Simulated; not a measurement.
# Calculated with an electronic-structure code: K$_{2}$PbF$_{6}$, settings compared

Input:

```yaml
crystal:
  lattice:
    - [3.06876, 5.315246, 0.0]
    - [-3.06876, 5.315246, 0.0]
    - [0.0, 0.0, 4.78251]
  atoms:
    - { symbol: Pb, position: [0.0, 0.0, 0.0] }
    - { symbol: F, position: [0.3254, 0.8373, 0.2299] }
    - { symbol: F, position: [0.8373, 0.3254, 0.2299] }
    - { symbol: F, position: [0.8373, 0.8373, 0.2299] }
    - { symbol: F, position: [0.1627, 0.1627, 0.7701] }
    - { symbol: F, position: [0.1627, 0.6746, 0.7701] }
    - { symbol: F, position: [0.6746, 0.1627, 0.7701] }
    - { symbol: K, position: [0.3333, 0.3334, 0.2955] }
    - { symbol: K, position: [0.6667, 0.6666, 0.7045] }
  symmetry: { tolerance: 0.0003 }
kpoints:
  mp_grid: { grid: [4, 4, 4], shift: [0, 0, 0] }
magnetization:
  spin_polarized: false
scf:
  occupations: { method: gaussian, width: 0.0442 }
hamiltonian:
  pseudopotentials: { kind: paw }
  xc: pbe
basis:
  ecutwfc: 420
output:
  forces: true
  stress: true
  eigenvalues: true
  write_density: true
  write_potential: true
  elf: true
  volumetric_format: npy
```

The command:

```bash
dft run input.yaml --threads 1 --pin off --max-ram 2560MiB --backend cpu --events-out ev --progress --plain --runs-dir out
```

Origin of the cell: a known structure type with other elements, at an estimated volume, so it need not be a known compound.

Output of this run (shortened):

```
Warning: the atoms were moved onto the symmetric positions of the space group found under crystal.symmetry.tolerance 3.0e-4 (fractional; no operation is sought that the atoms, as they stand i […]
Pseudopotentials: kind: paw
Pseudopotential: Pb, paw, valence charge 14, recommended cutoff 420 eV (normal), Pb.paw
Pseudopotential: F, paw, valence charge 7, recommended cutoff 420 eV (normal), F.paw
Pseudopotential: K, paw, valence charge 9, recommended cutoff 420 eV (normal), K.paw
Functional definition: PBE
  exchange = pbe_x(kappa = kappa, mu = beta*pi^2/3)
  correlation = pbe_c(beta = beta)
Crystal: 9 atoms, lattice volume = 156.017 Å³
Basis set: ecut = 420 eV, 3009 PW (Γ), exchange–correlation on 90×90×64 points (8 copies of the dense FFT grid, shifted against one another)
Bands: 46, of which v1, the nominal top of the filled ones, is band 37 counted from 1 (36 counted from 0)
Symmetry: 12 space group operations
[… 8 lines left out …]
Initial density: superposition of atomic densities (neutral atoms: chi_scale 0, normalization atom), corrected by the library's trained network
Functional: x = pbe(κ = 0.804, μ = 0.219515), c = pbe(β = 0.066725)
SCF iter   1: F=—  HF=-19836.924462 eV  Δρ=9.36e-4  dr2=4.72e-4  defer=5
SCF iter   2: F=—  HF=-19836.925813 eV  Δρ=3.91e-4  dr2=1.10e-4  defer=24
SCF iter   3: F=—  HF=-19836.926052 eV  Δρ=9.15e-5  dr2=1.01e-5  defer=24
SCF iter   4: F=—  HF=-19836.925776 eV  Δρ=3.18e-5  dr2=1.19e-6  defer=24
SCF iter   5: F=—  HF=-19836.925777 eV  Δρ=1.79e-5  dr2=2.82e-7  defer=24
SCF iter   6: F=-19836.925778 eV  HF=-19836.925777 eV  Δρ=3.22e-6  dr2=1.47e-8
SCF 1 converged in 6 iterations: F = -19836.925778 eV  dr2 = 1.47e-8
SCF converged after 6 iterations
Free energy (F): -19836.925778 eV
Harris-Foulkes:  -19836.925777 eV  (|F-HF|=1.98e-8)
Internal energy: -19836.925778 eV  (E = F + TS)
E sigma→0 (E₀):  -19836.925778 eV
Fermi energy:    3.006304 eV
--- Per-component energies (eV) ---
  E_band       = -550.758686
  E_kinetic    = 2040.185246
  E_local      = -6413.005318  (includes V_loc(G=0)·N_el)
  E_nonlocal   = 823.082002
  E_hartree    = 2441.248941
  E_xc         = -965.226324
  E_vxc        = -1070.651284  (∫ρ·V_xc dr)
  E_paw        = -13187.823124  (= ΣΔE_a)
  E_vpaw       = -812.877540  (= ΣTr[D̂ρ^β])
  E_aug_tail   = 0.012365  (compensation charges beyond the density's cutoff)
  E_ewald      = -4575.399565
  E_smearing   = -0.000000  (= −TS)
  Σ components = -19836.925778   (vs F -19836.925778, Δ=0.00e0)
--- Forces (eV/Å), atoms counted from 1 ---
  atom   1  Pb     0.000000    -0.000000     0.000000
  atom   2  F      0.729647     0.421262     0.530370
  atom   3  F     -0.729647     0.421262     0.530370
  atom   4  F      0.000000    -0.842523     0.530370
  atom   5  F     -0.000000     0.842523    -0.530370
  atom   6  F      0.729647    -0.421262    -0.530370
  atom   7  F     -0.729647    -0.421262    -0.530370
  atom   8  K      0.000000    -0.000000     0.042905
  atom   9  K     -0.000000     0.000000    -0.042905
  max |Σ_I F_I| component: 2.22e-16 eV/Å
--- Stress (GPa, compression-positive) ---
        4.033952       0.000000       0.000000
       -0.000000       4.033952      -0.000000
        0.000000       0.000000       3.217868
  P = ⅓ Tr σ = 3.7619 GPa (37.619 kbar)
```

The same input was run again with these changes:

1. `scf.occupations.method` gaussian → cold; `scf.occupations.width` 0.0442 → 0.025; `scf.mixing.preconditioner` default → local_kerker; `crystal.symmetry` { tolerance: 0.0003 } → { detect: false }
2. `hamiltonian.dispersion` default → d3bjatm
3. `scf.occupations.method` gaussian → cold; `scf.occupations.width` 0.0442 → 0.3
4. `magnetization` { spin_polarized: false } → { spin_polarized: true } (starts: flip); typed moments: none

```
 run        end  SCF iterations  P (GPa)  max force component (eV/Å)  gap on mesh (eV)  moment (μB)  ΔE(σ→0) (meV/atom)
base  converged               6     3.76                       0.843              4.04            –                   0
   1  converged               6     3.76                       0.842              4.04            –                0.00
   2  converged               6     2.77                       0.841              4.04            –                   –
   3  converged               5     3.76                       0.842              4.04            –                0.00
   4  converged               9     3.76                       0.843              4.04         0.00                0.00
```

Energies are compared only where functional, datasets, charge and starting cell are the same.

Caveats of the base run: no spin-orbit coupling, though heavy elements are present.

Run 3: wide smearing.
Run 4: spin is on but no moment was typed.

The base run ran for 7.8 s on 1 thread of Intel(R) Xeon(R) Platinum 8175M CPU @ 2.50GHz (Skylake/Cascade Lake), on a shared host, peak memory 0.48 GiB, from the program's own first density.
